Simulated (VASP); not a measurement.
Runs of VASP 6.6.1 on Ni. It takes space group Fd-3m (No. 227, cubic). Conventional cell: a = 5.161 Å, b = 5.161 Å, c = 5.161 Å, α = 90.00°, β = 90.00°, γ = 90.00°. Around Ni (site symmetry -43m) lie 4 Ni at 2.23 Å. This isn't the form of Ni at room conditions, which is fcc.

| cell | k mesh | gap on the mesh (eV) | pressure (GPa) |
| --- | --- | --- | --- |
| Fd-3m, 17.18 Å³/atom | 17 × 17 × 17 | none | 0.1 |
| Fd-3m, 17.87 Å³/atom | 12 × 12 × 12 | none | -2.7 |
| Fd-3m, 15.81 Å³/atom | 12 × 12 × 12 | none | (a) |
| Fd-3m, 15.12 Å³/atom | 12 × 12 × 12 | none | 13.7 |

Alike in all rows: task single point; level RPBE; potentials or basis VASP PAW PBE potentials, release 64 (Ni); no spin polarisation; cutoff (eV) 520; smearing fermi-dirac 0.1 eV.

Q: Estimate the missing entries.

A: (a) 8.1.

Caveats: the PAW data sets were made with another functional, which shifts forces and pressure a little; the run has no spin polarisation.

A gap of «none» marks a metal or a gap under the smearing width.

Timing: 4 timed runs behind this (RPBE single point; inputs of 2 atoms) needed 20 to 43 s of wall time each, on one MPI rank of Intel Xeon Platinum 8488C (Sapphire Rapids). Launch command: `mpirun -np 1 vasp_std > vasp.out`. The hosts were shared with other jobs, which can slow a run.
